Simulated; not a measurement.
# Calculated field gradients at the nuclei for IrO2 at a changed volume

The cell is a structure deposited in the COD, relaxed with PBE at fixed cell and then changed (volume scaled by 0.94, ions relaxed).

```yaml
crystal:
  lattice:
    - [4.40716, 0.00000, 0.00000]
    - [0.00000, 4.40716, 0.00000]
    - [0.00000, 0.00000, 3.08178]
  atoms:
    - { symbol: Ir, position: [0.00000, 0.00000, 0.00000] }
    - { symbol: Ir, position: [0.50000, 0.50000, 0.50000] }
    - { symbol: O, position: [0.30747, 0.30747, 0.00000] }
    - { symbol: O, position: [0.19253, 0.80747, 0.50000] }
    - { symbol: O, position: [0.69253, 0.69253, 0.00000] }
    - { symbol: O, position: [0.80747, 0.19253, 0.50000] }
```

Atoms are numbered from 1 in the order listed; like atoms form one site, named after its first atom.

Computed with an electronic-structure code: DFT, PBE, plane waves and PAW, scalar-relativistic, collinear spin, 420 eV cutoff, Γ-centred 10×10×15 k-points, Fermi–Dirac smearing 0.05 eV. Start moments as typed (μB): 1 on each Ir, none on the rest.

Conventions: |V_zz| ≥ |V_yy| ≥ |V_xx|, η = (V_xx − V_yy)/V_zz, C_Q = eQV_zz/h. Directions are in the Cartesian axes of the cell vectors above, for the atom listed; none is given where the gradient is under 0.02 or η is above 0.95.

(1) Give the quadrupolar parameters of the distinct sites.

Results:

(1) 

```json
{"site": "Ir", "first atom": "1", "first shell": "6 O at 1.92–1.95 Å", "V_zz (10²¹ V/m²)": "-13.83", "η": "0.90", "direction of V_zz (x, y, z)": "0.00 0.00 1.00"}
{"site": "O", "first atom": "3", "first shell": "3 Ir at 1.92–1.95 Å", "V_zz (10²¹ V/m²)": "-9.08", "η": "0.20", "direction of V_zz (x, y, z)": "0.71 -0.71 0.00"}
```

At O V_zz stands upright on the plane through its three neighbours (within 1°).

With no gap above 0.1 eV, as in a metal, the gradients can converge slowly in k. Spin–orbit coupling is left out, which by the program's warning shifts gradients at and beside heavy atoms such as Ir by some per cent, and by up to a factor of two. Semilocal functionals can leave a metal where correlation in the d or f shell opens a gap in the real compound, and that would change the values at and beside Ir. At this changed cell the PBE pressure is 29 GPa. The start moments die out, and the run ends without spin.

The relaxation (3 steps) took 46 s of wall time (45 s of CPU time) and 0.94 GiB at its peak, on 1 thread of Intel Xeon 6975P-C (Granite Rapids) (x86_64; 16 cores open to the job, memory cap 3.0 GiB, no GPU), a shared host with a load of 0.1 a core.
